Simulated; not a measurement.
**Al3GaN4: vibrational free energy, entropy and heat capacity**

The calculation used an electronic-structure code, DFT PBE, scalar-relativistic, plane waves, PAW. Cutoff 420 eV, 12×12×4 k-points (Γ-centred), fixed occupations. No spin polarisation. Phonons by linear response, acoustic sum rule imposed.

Equilibrium structure at this level:
```
Al Ga N
1.0
     3.15122    0.00000    0.00000
    -1.57561    2.72904    0.00000
     0.00000    0.00000   10.16248
Al Ga N
3 1 4
Direct
  0.66667 0.33333 0.00222
  0.66667 0.33333 0.49475
  0.00000 0.00000 0.24868
  0.00000 0.00000 0.74944
  0.66667 0.33333 0.19039
  0.66667 0.33333 0.68284
  0.00000 0.00000 0.43673
  0.00000 0.00000 0.94496
```

The structure comes from a generated guess, relaxed at this level; another structure or a mixture of phases may lie lower. The q mesh is coarse, so values between its points are rough.

Force constants from linear response on a 3×3×1 q mesh, interpolated to a fine mesh.

Phonon density of states, in bins of 20 cm⁻¹:
```tsv
bin centre (cm⁻¹)	share of modes (%)
10	0.0
30	0.0
50	0.1
70	0.2
90	0.4
110	0.7
130	1.1
150	1.8
170	3.8
190	2.7
210	2.3
230	3.8
250	2.5
270	2.8
290	3.7
310	3.2
330	3.1
350	2.0
370	2.9
390	2.5
410	0.9
430	0.8
450	2.3
470	1.9
490	1.8
510	2.2
530	0.6
550	0.1
570	4.5
590	2.5
610	4.8
630	14.1
650	6.8
670	1.4
690	5.6
710	3.3
730	2.2
750	1.5
770	1.2
790	1.0
810	0.7
830	0.3
850	0.0
```

(1) What is the zero-point energy per atom?

(2) How large are the vibrational entropy and heat capacity at 300 K?

(3) Tabulate them against temperature.

Results:

(1) 89.1 meV.

(2) S = 1.48 k_B and C_V = 1.95 k_B per atom, 65 % of the Dulong–Petit value.

(3)
```
T (K)  F_vib (meV/atom)  S (k_B/atom)  C_V (k_B/atom)
  100              88.6          0.21            0.49
  200              84.3          0.81            1.33
  300              74.4          1.48            1.95
  400              59.0          2.09            2.31
  500              38.5          2.63            2.52
  600              13.8          3.11            2.65
  700             -14.8          3.52            2.74
  800             -46.8          3.89            2.80
  900             -81.8          4.22            2.84
 1000            -119.5          4.52            2.87
```

The PBE phonon run behind this took 14 min on 4 threads of Arm Neoverse V2, with a peak memory of 2.2 GiB. Command: `dft run input.yaml --threads 4 --pin off --max-ram 8192MiB --backend cpu --events-out ev --progress --plain --runs-dir out`. The host was shared with other jobs. The program was a development build.
